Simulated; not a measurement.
# ThP (WC type): how the settings move a single-point run

Question: which choices in the input matter for ThP (WC type)?

Program: an electronic-structure code. Level of theory: reference: DFT r2SCAN, scalar-relativistic, plane waves, PAW. These are calculated values, not measurements.

1 further run of the same task is left out (it didn't finish).

### 1 The structure to begin with

Symmetry: P-6m2, No. 187, hexagonal system. Conventional cell: a = 3.966 Å, b = 3.966 Å, c = 3.756 Å, α = 90.00°, β = 90.00°, γ = 120.00°. Th (site symmetry -6m2) is surrounded by 6 P at 2.96 Å. P (site symmetry -6m2) has 6 Th at 2.96 Å as nearest neighbours.

As a file:

```cif
data_structure
_symmetry_space_group_name_H-M 'P 1'
_symmetry_Int_Tables_number 1
_cell_length_a 3.9657
_cell_length_b 3.9657
_cell_length_c 3.7561
_cell_angle_alpha 90.000
_cell_angle_beta 90.000
_cell_angle_gamma 120.000
_cell_volume 51.16
loop_
_atom_site_label
_atom_site_type_symbol
_atom_site_fract_x
_atom_site_fract_y
_atom_site_fract_z
_atom_site_occupancy
Th1 Th 0.00000 0.00000 0.00000 1
P1 P 0.66667 0.33333 0.50000 1
```

### 2 Reference

The input, input.yaml:

```yaml
crystal:
  lattice:
    - [3.9657426356, 0.0, 0.0]
    - [-1.9828713178, 3.4344338673, 0.0]
    - [0.0, 0.0, 3.7561465523]
  atoms:
    - { symbol: Th, position: [0.0, 0.0, 0.0] }
    - { symbol: P, position: [0.6666666667, 0.3333333333, 0.5] }
basis:
  ecutwfc: 500
  ecutrho_ratio: 4
kpoints:
  mp_grid: { grid: [10, 10, 10] }
  band_path:
    path:
      - [[0.0, 0.0, 0.0], [0.5, 0.0, 0.0], [0.33333333, 0.33333333, 0.0], [0.0, 0.0, 0.0], [0.0, 0.0, 0.5], [0.5, 0.0, 0.5], [0.33333333, 0.33333333, 0.5], [0.0, 0.0, 0.5]]
      - [[0.5, 0.0, 0.5], [0.5, 0.0, 0.0]]
      - [[0.33333333, 0.33333333, 0.5], [0.33333333, 0.33333333, 0.0]]
    npoints: 14
hamiltonian:
  xc: r2scan
scf:
  occupations: { method: gaussian, width: 0.05 }
  n_extra_bands: 12
output:
  forces: true
  stress: true
  eigenvalues: true
  populations: true
  hubbard: { sites: [{ species: Th, l: f }] }
  dos: { projected: true, de: 0.02, nscf_kmesh: { grid: [15, 15, 15] } }
  bader: true
  write_density: true
  write_potential: true
  elf: true
  volumetric_format: npy
```

Run with:

```sh
$ dft run input.yaml --threads 2 --pin off --max-ram 3072MiB --backend cpu --events-out ev --progress --plain --runs-dir out
```

The main lines of its log:

```text
[...]
Basis set: ecut = 500 eV, 1291 PW (Γ), exchange–correlation on 120×120×120 points (64 copies of the dense FFT grid, shifted against one another)
[...]
k-points: 84 of 1000 (time reversal used)
[...]
SCF iter   1: F=—  HF=-14006.458047 eV  |F-HF|=—  |Δ(HF+E_count)|=         —  Δρ=8.83e-3  dr2=4.31e-2  dr2_τ=1.29e-2  ethr=1.77e-3  ⟨swp⟩=6.0  Hψ=9436  notcnv=0  defer=26
preconditioner: auto → none  [metal: Δε(μ)=0.024 eV  Ē_g=13.713 eV  σ=0.050 eV  W_gap=0.25  n_scr=8 (ndim 8)  ℏωp=20.1 eV  f_vac=0.000  D(μ)=2.08/eV (n_scr^D=20)  sad-step TF]
SCF iter   2: F=—  HF=-14006.524443 eV  |F-HF|=—  |Δ(HF+E_count)|=   6.64e-2  Δρ=5.44e-3  dr2=1.47e-2  dr2_τ=5.52e-4  ethr=2.54e-4  ⟨swp⟩=2.8  Hψ=3650  notcnv=0  defer=374
[...]
SCF iter   7: F=—  HF=-14006.528979 eV  |F-HF|=—  |Δ(HF+E_count)|=   1.57e-6  Δρ=1.23e-5  dr2=1.01e-7  dr2_τ=7.73e-10  ethr=6.27e-9  ⟨swp⟩=2.1  Hψ=2100  notcnv=0  defer=374
SCF iter   8: F=-14006.528979 eV  HF=-14006.528979 eV  |F-HF|=3.04e-9  |Δ(HF+E_count)|=   8.65e-8  Δρ=3.51e-6  dr2=7.18e-9  dr2_τ=8.13e-11  ethr=5.88e-10  ⟨swp⟩=17.2  Hψ=12798  notcnv=0
[...]
SCF converged after 8 iterations
Free energy (F): -14006.528979 eV
[...]
E sigma→0 (E₀):  -14006.527513 eV
[...]
Fermi energy:    12.711996 eV
[...]
  P = ⅓ Tr σ = 0.0252 GPa (0.252 kbar)
[...]
```

It took 40 s on 2 threads of Arm Neoverse V1, shared host; peak memory 0.53 GiB.

### 3 Changing settings: mp_grid.grid [8, 8, 8], hubbard.sites [{species: Th, l: f, u_eff: 6.0}], hubbard.double_counting amf

The input, input.yaml:

```yaml
crystal:
  lattice:
    - [3.9657426356, 0.0, 0.0]
    - [-1.9828713178, 3.4344338673, 0.0]
    - [0.0, 0.0, 3.7561465523]
  atoms:
    - { symbol: Th, position: [-3.700743415525e-17, 0.0, 0.0] }
    - { symbol: P, position: [0.6666666666667, 0.3333333333333, 0.5] }
basis:
  ecutwfc: 500
  ecutrho_ratio: 4
kpoints:
  mp_grid: { grid: [8, 8, 8] }
hamiltonian:
  xc: r2scan
  hubbard: { sites: [{ species: Th, l: f, u_eff: 6.0 }], double_counting: amf }
scf:
  occupations: { method: gaussian, width: 0.05 }
output:
  forces: true
  stress: true
```

Run with:

```sh
$ dft run input.yaml --threads 2 --pin off --max-ram 3072MiB --backend cpu --events-out ev --progress --plain --runs-dir out
```

Output, shortened:

```text
Warning: RAYON_NUM_THREADS=2 ignored (pool sized by the plan → 2); use --threads N
Th: projections on atomic orbitals take those of the free atom [Xe 4f14 5d10] 5f0 6s2 6p6 6d2 7s2, of charge +0.00 (hamiltonian.pseudopotentials.projection_atoms); the dataset's partial waves leave at most 9.8e-5 of an orbital's norm unspanned inside its sphere
P: projections on atomic orbitals take those of the free atom [Ne] 3s2 3p3, of charge +0.00 (hamiltonian.pseudopotentials.projection_atoms); the dataset's partial waves leave at most 1.0e-7 of an orbital's norm unspanned inside its sphere
[...]
Pseudopotentials: kind: paw
Pseudopotential: Th, paw, valence charge 12, recommended cutoff 500 eV (meta_gga), Th.paw
Pseudopotential: P, paw, valence charge 5, recommended cutoff 500 eV (meta_gga), P.paw
Functional definition: r2SCAN
[...]
Crystal: 2 atoms, lattice volume = 51.159 Å³
Basis set: ecut = 500 eV, 1291 PW (Γ), exchange–correlation on 120×120×120 points (64 copies of the dense FFT grid, shifted against one another)
Bands: 13, of which v1, the nominal top of the filled ones, is band 9 counted from 1 (8 counted from 0)
Symmetry: 12 space group operations
Space group: P-6m2 (ITA 187), of the structure as read, at distance tolerance 3.7e-5 Å
k-points: 50 of 512 (time reversal used)
[...]
SCF iter   1: F=—  HF=-14006.548162 eV  |F-HF|=—  |Δ(HF+E_count)|=         —  Δρ=3.10e-2  dr2=8.40e-1  dr2_τ=2.05e-2  ethr=3.10e-3  ⟨swp⟩=5.8  Hψ=3721  notcnv=0
[...]
SCF iter   7: F=-14006.533027 eV  HF=-14006.533027 eV  |F-HF|=1.24e-10  |Δ(HF+E_count)|=   1.91e-7  Δρ=9.53e-6  dr2=5.22e-8  dr2_τ=1.72e-9  ethr=5.88e-10  ⟨swp⟩=9.6  Hψ=4024  notcnv=0
[...]
SCF converged after 7 iterations
Free energy (F): -14006.533027 eV
[...]
E sigma→0 (E₀):  -14006.531800 eV
Entropy (-TS):   -0.002456 eV (-1.228 meV/atom)
Fermi energy:    12.777473 eV
[...]
DFT+U double counting: amf (around mean field; hamiltonian.hubbard.double_counting)
--- Forces (eV/Å), atoms counted from 1 ---
  atom   1  Th    -0.00000000     0.00000000    -0.00000000
  atom   2  P      0.00000000    -0.00000000     0.00000000
[...]
--- Stress (GPa, compression-positive) ---
        0.003947       0.000000      -0.000000
       -0.000000       0.003947      -0.000000
       -0.000000      -0.000000       0.307733
  P = ⅓ Tr σ = 0.1052 GPa (1.052 kbar)
Occupation matrices written to <dir>
```

It took 6 s on 2 threads of Arm Neoverse V1, shared host; peak memory 0.52 GiB.

Changing the k-point mesh and Hubbard U moves the energy by -2.0 meV/atom. The U term adds an energy of its own, so the shift says nothing about which run is better.

### 4 Variant: symmetry.detect false, ecutwfc 250 eV, eigensolver.kind davidson

The input, input.yaml:

```yaml
crystal:
  lattice:
    - [3.9657426356, 0.0, 0.0]
    - [-1.9828713178, 3.4344338673, 0.0]
    - [0.0, 0.0, 3.7561465523]
  atoms:
    - { symbol: Th, position: [-3.700743415525e-17, 0.0, 0.0] }
    - { symbol: P, position: [0.6666666666667, 0.3333333333333, 0.5] }
  symmetry: { detect: false }
basis:
  ecutwfc: "250 eV"
  ecutrho_ratio: 4
kpoints:
  mp_grid: { grid: [10, 10, 10] }
hamiltonian:
  xc: r2scan
scf:
  occupations: { method: gaussian, width: 0.05 }
  eigensolver: { kind: davidson }
output:
  forces: true
  stress: true
  write_density: true
  write_potential: true
  elf: true
  volumetric_format: npy
```

Run with:

```sh
$ dft run input.yaml --threads 2 --pin off --max-ram 3072MiB --backend cpu --events-out ev --progress --plain --runs-dir out
```

Output, shortened:

```text
Warning: basis.ecutwfc = 250 eV is below the records' recommended 500 eV, and the density's cutoff is lower with it unless basis.ecutrho_ratio is high enough to keep the records' density cutoff: compare with a run at a higher cutoff
Warning: basis.ecutrho_ratio = 4 (ecutrho = 1000 eV) is below the records' recommended 2000 eV
Warning: RAYON_NUM_THREADS=2 ignored (pool sized by the plan → 2); use --threads N
[...]
Pseudopotentials: kind: paw
Pseudopotential: Th, paw, valence charge 12, recommended cutoff 500 eV (meta_gga), Th.paw
Pseudopotential: P, paw, valence charge 5, recommended cutoff 500 eV (meta_gga), P.paw
Functional definition: r2SCAN
[...]
Crystal: 2 atoms, lattice volume = 51.159 Å³
Basis set: ecut = 250 eV, 441 PW (Γ), exchange–correlation on 96×96×80 points (64 copies of the dense FFT grid, shifted against one another)
Bands: 13, of which v1, the nominal top of the filled ones, is band 9 counted from 1 (8 counted from 0)
Symmetry: 1 space group operations
k-points: 504 of 1000 (time reversal used)
[...]
SCF iter   8: F=-14005.937123 eV  HF=-14005.937123 eV  |F-HF|=1.28e-9  |Δ(HF+E_count)|=   1.03e-7  Δρ=4.87e-6  dr2=1.86e-8  dr2_τ=2.78e-10  ethr=2.51e-9  ⟨swp⟩=4.5  Hψ=15480  notcnv=0  defer=38
the search or the solves at the SCF's close seem to have found levels that the self-consistency loop had missed (the run counts 6). By its estimate they hold under 1e-12 electrons; where the run keeps them, the occupations were computed again with them
[...]
SCF converged after 8 iterations
Free energy (F): -14005.937123 eV
[...]
E sigma→0 (E₀):  -14005.935650 eV
Entropy (-TS):   -0.002947 eV (-1.474 meV/atom)
Fermi energy:    12.742049 eV
[...]
--- Forces (eV/Å), atoms counted from 1 ---
  atom   1  Th     0.00000003     0.00000041    -0.00000035
  atom   2  P      0.00000005    -0.00000018     0.00000059
[...]
--- Stress (GPa, compression-positive) ---
        0.565551       0.000000       0.000000
        0.000000       0.565555       0.000000
        0.000000      -0.000000       0.114529
  P = ⅓ Tr σ = 0.4152 GPa (4.152 kbar)
--- Band table (eV; the first three rows and the last of 504) ---
  k-point 0: bands = ["-28.1469", "-5.3943", "-5.3943", "-5.2760", "1.2838", "10.4098", "10.4098", "11.0654", "11.8018", "13.3596", "14.8636", "14.8636", "15.0826"]
[...]
```

Run time: 26 s. Hardware: 2 threads of Arm Neoverse V1, shared host; peak memory 0.44 GiB.

Changing the use of symmetry, cutoff and solver moves the energy by +295.9 meV/atom, and the pressure goes from 0.0 to 0.4 GPa. The lower cutoff gives the higher energy: the smaller basis describes the state less well. The log warns that the cutoff is under what these potentials recommend, so the shift is basis error. These settings are too coarse to quote as the system's properties.

### 5 Variant: xc_grid 2, hubbard.sites [{species: Th, l: f, u_eff: 3.0}], hubbard.double_counting amf

The input, input.yaml:

```yaml
crystal:
  lattice:
    - [3.9657426356, 0.0, 0.0]
    - [-1.9828713178, 3.4344338673, 0.0]
    - [0.0, 0.0, 3.7561465523]
  atoms:
    - { symbol: Th, position: [-3.700743415525e-17, 0.0, 0.0] }
    - { symbol: P, position: [0.6666666666667, 0.3333333333333, 0.5] }
basis:
  ecutwfc: 500
  ecutrho_ratio: 4
  xc_grid: 2
kpoints:
  mp_grid: { grid: [10, 10, 10] }
hamiltonian:
  xc: r2scan
  hubbard: { sites: [{ species: Th, l: f, u_eff: 3.0 }], double_counting: amf }
scf:
  occupations: { method: gaussian, width: 0.05 }
output:
  forces: true
  stress: true
```

Run with:

```sh
$ dft run input.yaml --threads 2 --pin off --max-ram 3072MiB --backend cpu --events-out ev --progress --plain --runs-dir out
```

Output, shortened:

```text
Warning: RAYON_NUM_THREADS=2 ignored (pool sized by the plan → 2); use --threads N
Th: projections on atomic orbitals take those of the free atom [Xe 4f14 5d10] 5f0 6s2 6p6 6d2 7s2, of charge +0.00 (hamiltonian.pseudopotentials.projection_atoms); the dataset's partial waves leave at most 9.8e-5 of an orbital's norm unspanned inside its sphere
P: projections on atomic orbitals take those of the free atom [Ne] 3s2 3p3, of charge +0.00 (hamiltonian.pseudopotentials.projection_atoms); the dataset's partial waves leave at most 1.0e-7 of an orbital's norm unspanned inside its sphere
[...]
Pseudopotentials: kind: paw
Pseudopotential: Th, paw, valence charge 12, recommended cutoff 500 eV (meta_gga), Th.paw
Pseudopotential: P, paw, valence charge 5, recommended cutoff 500 eV (meta_gga), P.paw
Functional definition: r2SCAN
[...]
Crystal: 2 atoms, lattice volume = 51.159 Å³
[...]
k-points: 84 of 1000 (time reversal used)
[...]
SCF iter   1: F=—  HF=-14006.557133 eV  |F-HF|=—  |Δ(HF+E_count)|=         —  Δρ=3.14e-2  dr2=8.77e-1  dr2_τ=2.08e-2  ethr=3.10e-3  ⟨swp⟩=5.8  Hψ=6258  notcnv=0
[...]
SCF iter   7: F=-14006.530332 eV  HF=-14006.530332 eV  |F-HF|=8.99e-9  |Δ(HF+E_count)|=   1.81e-7  Δρ=8.95e-6  dr2=4.68e-8  dr2_τ=1.67e-9  ethr=5.88e-10  ⟨swp⟩=10.2  Hψ=6940  notcnv=0
[...]
SCF converged after 7 iterations
Free energy (F): -14006.530332 eV
[...]
E sigma→0 (E₀):  -14006.528867 eV
Entropy (-TS):   -0.002930 eV (-1.465 meV/atom)
Fermi energy:    12.713050 eV
[...]
DFT+U double counting: amf (around mean field; hamiltonian.hubbard.double_counting)
--- Forces (eV/Å), atoms counted from 1 ---
  atom   1  Th     0.00000000     0.00000000    -0.00000000
  atom   2  P      0.00000000    -0.00000000     0.00000000
[...]
--- Stress (GPa, compression-positive) ---
        0.014581       0.000000      -0.000000
       -0.000000       0.014581      -0.000000
       -0.000000      -0.000000       0.005009
  P = ⅓ Tr σ = 0.0114 GPa (0.114 kbar)
Occupation matrices written to <dir>
```

It took 9 s on 2 threads of Arm Neoverse V1, shared host; peak memory 0.49 GiB.

Changing the numerical grids and Hubbard U moves the energy by -0.7 meV/atom. The U term adds an energy of its own, so the shift says nothing about which run is better.

### 6 Changed: ecutwfc 29.4 Ry

The input, input.yaml:

```yaml
crystal:
  lattice:
    - [3.9657426356, 0.0, 0.0]
    - [-1.9828713178, 3.4344338673, 0.0]
    - [0.0, 0.0, 3.7561465523]
  atoms:
    - { symbol: Th, position: [-3.700743415525e-17, 0.0, 0.0] }
    - { symbol: P, position: [0.6666666666667, 0.3333333333333, 0.5] }
basis:
  ecutwfc: "29.4 Ry"
  ecutrho_ratio: 4
kpoints:
  mp_grid: { grid: [10, 10, 10] }
hamiltonian:
  xc: r2scan
scf:
  occupations: { method: gaussian, width: 0.05 }
output:
  forces: true
  stress: true
```

Run with:

```sh
$ dft run input.yaml --threads 2 --pin off --max-ram 3072MiB --backend cpu --events-out ev --progress --plain --runs-dir out
```

Output, shortened:

```text
Warning: basis.ecutwfc = 400.00737781602356 eV is below the records' recommended 500 eV, and the density's cutoff is lower with it unless basis.ecutrho_ratio is high enough to keep the records' density cutoff: compare with a run at a higher cutoff
Warning: basis.ecutrho_ratio = 4 (ecutrho = 1600.0295112640943 eV) is below the records' recommended 2000 eV
Warning: RAYON_NUM_THREADS=2 ignored (pool sized by the plan → 2); use --threads N
[...]
Pseudopotentials: kind: paw
Pseudopotential: Th, paw, valence charge 12, recommended cutoff 500 eV (meta_gga), Th.paw
Pseudopotential: P, paw, valence charge 5, recommended cutoff 500 eV (meta_gga), P.paw
Functional definition: r2SCAN
[...]
Crystal: 2 atoms, lattice volume = 51.159 Å³
Basis set: ecut = 400.00737781602356 eV, 937 PW (Γ), exchange–correlation on 108×108×100 points (64 copies of the dense FFT grid, shifted against one another)
Bands: 13, of which v1, the nominal top of the filled ones, is band 9 counted from 1 (8 counted from 0)
Symmetry: 12 space group operations
Space group: P-6m2 (ITA 187), of the structure as read, at distance tolerance 3.7e-5 Å
k-points: 84 of 1000 (time reversal used)
[...]
SCF iter   1: F=—  HF=-14006.455427 eV  |F-HF|=—  |Δ(HF+E_count)|=         —  Δρ=8.81e-3  dr2=4.35e-2  dr2_τ=1.28e-2  ethr=1.77e-3  ⟨swp⟩=5.8  Hψ=6143  notcnv=0
[...]
SCF iter   7: F=-14006.525835 eV  HF=-14006.525835 eV  |F-HF|=3.67e-8  |Δ(HF+E_count)|=   6.58e-7  Δρ=1.02e-5  dr2=7.61e-8  dr2_τ=6.85e-10  ethr=5.88e-10  ⟨swp⟩=4.0  Hψ=5084  notcnv=0
[...]
SCF converged after 7 iterations
Free energy (F): -14006.525835 eV
[...]
E sigma→0 (E₀):  -14006.524370 eV
Entropy (-TS):   -0.002930 eV (-1.465 meV/atom)
Fermi energy:    12.712271 eV
[...]
--- Forces (eV/Å), atoms counted from 1 ---
  atom   1  Th    -0.00000000     0.00000000    -0.00000000
  atom   2  P      0.00000000    -0.00000000     0.00000000
[...]
--- Stress (GPa, compression-positive) ---
        0.030123       0.000000      -0.000000
        0.000000       0.030123      -0.000000
       -0.000000      -0.000000       0.024639
  P = ⅓ Tr σ = 0.0283 GPa (0.283 kbar)
```

Run time: 5.3 s. Hardware: 2 threads of Arm Neoverse V1, shared host; peak memory 0.44 GiB.

Changing the cutoff moves the energy by +1.6 meV/atom. The lower cutoff gives the higher energy: the smaller basis describes the state less well. The log warns that the cutoff is under what these potentials recommend, so the shift is basis error.

### 7 A further run, with the input changed

The input, input.yaml:

```yaml
crystal:
  lattice:
    - [3.9657426356, 0.0, 0.0]
    - [-1.9828713178, 3.4344338673, 0.0]
    - [0.0, 0.0, 3.7561465523]
  atoms:
    - { symbol: Th, position: [-3.700743415525e-17, 0.0, 0.0] }
    - { symbol: P, position: [0.6666666666667, 0.3333333333333, 0.5] }
basis:
  ecutwfc: 500
  ecutrho_ratio: 4
kpoints:
  mp_grid: { grid: [10, 10, 10] }
hamiltonian:
  xc: r2scan
scf:
  occupations: { method: gaussian, width: 0.01 }
  n_extra_bands: 4
  convergence: { dr2_threshold: 0.0001 }
output:
  forces: true
  stress: true
```

Run with:

```sh
$ dft run input.yaml --threads 2 --pin off --max-ram 3072MiB --backend cpu --events-out ev --progress --plain --runs-dir out
```

Output, shortened:

```text
Warning: scf.convergence.dr2_threshold = 1e-4 eV is looser than this run's default, which is 1e-7 eV or tighter. The error in the forces grows as the threshold's square root, so leave the key out unless less accurate forces are enough
Warning: output.stress: scf.convergence.dr2_threshold = 1e-4 eV is looser than the 2e-10 eV advised for a printed stress (1e-10 eV for each atom of the cell: 2). What an SCF threshold leaves in a stress goes as its square root, and in the free energy as the threshold itself, and one [...]
Warning: RAYON_NUM_THREADS=2 ignored (pool sized by the plan → 2); use --threads N
scf.n_extra_bands = 4 over 9 filled bands (N_el = 17.0): the run solves 13 bands
[...]
Pseudopotentials: kind: paw
Pseudopotential: Th, paw, valence charge 12, recommended cutoff 500 eV (meta_gga), Th.paw
Pseudopotential: P, paw, valence charge 5, recommended cutoff 500 eV (meta_gga), P.paw
Functional definition: r2SCAN
[...]
Crystal: 2 atoms, lattice volume = 51.159 Å³
Basis set: ecut = 500 eV, 1291 PW (Γ), exchange–correlation on 120×120×120 points (64 copies of the dense FFT grid, shifted against one another)
Bands: 13, of which v1, the nominal top of the filled ones, is band 9 counted from 1 (8 counted from 0)
Symmetry: 12 space group operations
Space group: P-6m2 (ITA 187), of the structure as read, at distance tolerance 3.7e-5 Å
k-points: 84 of 1000 (time reversal used)
[...]
SCF iter   1: F=—  HF=-14006.457144 eV  |F-HF|=—  |Δ(HF+E_count)|=         —  Δρ=8.84e-3  dr2=4.44e-2  dr2_τ=1.28e-2  ethr=1.77e-3  ⟨swp⟩=5.9  Hψ=6338  notcnv=0
[...]
SCF iter   6: F=-14006.527434 eV  HF=-14006.527433 eV  |F-HF|=6.62e-7  |Δ(HF+E_count)|=   9.39e-6  Δρ=5.35e-5  dr2=1.68e-6  dr2_τ=2.61e-8  ethr=1.17e-7  ⟨swp⟩=4.4  Hψ=3564  notcnv=0
[...]
SCF converged after 6 iterations
Free energy (F): -14006.527434 eV
[...]
E sigma→0 (E₀):  -14006.527354 eV
Entropy (-TS):   -0.000159 eV (-0.079 meV/atom)
Fermi energy:    12.719909 eV
[...]
--- Forces (eV/Å), atoms counted from 1 ---
  atom   1  Th    -0.00000000     0.00000000    -0.00000000
  atom   2  P      0.00000000    -0.00000000     0.00000000
[...]
--- Stress (GPa, compression-positive) ---
        0.020900      -0.000000      -0.000000
       -0.000000       0.020900      -0.000000
       -0.000000      -0.000000       0.005234
  P = ⅓ Tr σ = 0.0157 GPa (0.157 kbar)
```

Run time: 7.1 s. Hardware: 2 threads of Arm Neoverse V1, shared host; peak memory 0.51 GiB.

### 8 Can this result be trusted?

The program finished normally, with warnings (force scf threshold loose, stress scf threshold loose). Its log warns: «scf.convergence.dr2_threshold = 1e-4 eV is looser than this run's default, which is 1e-7 eV or tighter. The error in the forces grows as the threshold's square root ...»

In the input, scf.convergence.dr2_threshold is 0.0001. The tolerance lets an unconverged density pass as converged.

The way back: delete scf.convergence.dr2_threshold (the default then holds).

Changing the smearing, band count and convergence setting leaves the energy as it was (+0.1 meV/atom).

### 9 Side by side

```csv
run,ending,energy change,pressure (GPa),gap (eV),force (eV/Å),cycles,time
reference,converged,0,0.0,0.00,0.00,8,40 s
"1: mp_grid.grid [8, 8, 8], hubbard.sites [{species: Th, l: f, u_eff: 6.0}], hubbard.double_counting amf",converged,-2.0 meV/atom (U changed: no physical gain or loss),0.1,0.00,0.00,7,6 s
"2: symmetry.detect false, ecutwfc 250 eV, eigensolver.kind davidson",converged,+295.9 meV/atom,0.4,0.00,0.00,8,26 s
"3: xc_grid 2, hubbard.sites [{species: Th, l: f, u_eff: 3.0}], hubbard.double_counting amf",converged,-0.7 meV/atom (U changed: no physical gain or loss),0.0,0.00,0.00,7,9 s
4: ecutwfc 29.4 Ry,converged,+1.6 meV/atom,0.0,0.00,0.00,7,5.3 s
"5: occupations.width 0.01, n_extra_bands 4, dr2_threshold 0.0001",converged,+0.1 meV/atom (σ→0),0.0,0.00,0.00,6,7.1 s
```

Times don't compare one to one where runs were asked for different outputs or read a saved state (see the inputs); cycles may leave out searches for a lower state.

Residual by cycle in the longest SCF loop of each run; runs are numbered as in the table. The quantity is the density residual dr2, in eV.

```csv
cycle,reference,run 1,run 2,run 3,run 4,run 5
1,0.0431,0.84,0.0702,0.877,0.0435,0.0444
2,0.0147,0.296,0.0228,0.309,0.0145,0.0068
3,0.00157,0.00156,0.00262,0.00175,0.00151,0.00161
4,1.6e-4,2.8e-4,1.7e-4,3.3e-4,1.7e-4,2.5e-4
5,1.4e-5,2.7e-5,1.9e-5,3.6e-5,1.6e-5,2.0e-5
6,1.1e-6,4.2e-7,2.4e-6,4.8e-7,1.1e-6,1.7e-6
7,1.0e-7,5.2e-8,4.3e-7,4.7e-8,7.6e-8,-
8,7.2e-9,-,1.9e-8,-,-,-
```

What this shows: Runs 2 and 4 ran under the cutoff that the potentials recommend, as the log warns, so basis error is mixed into their values. A changed U is a change of model: its shifts are not errors of convergence.
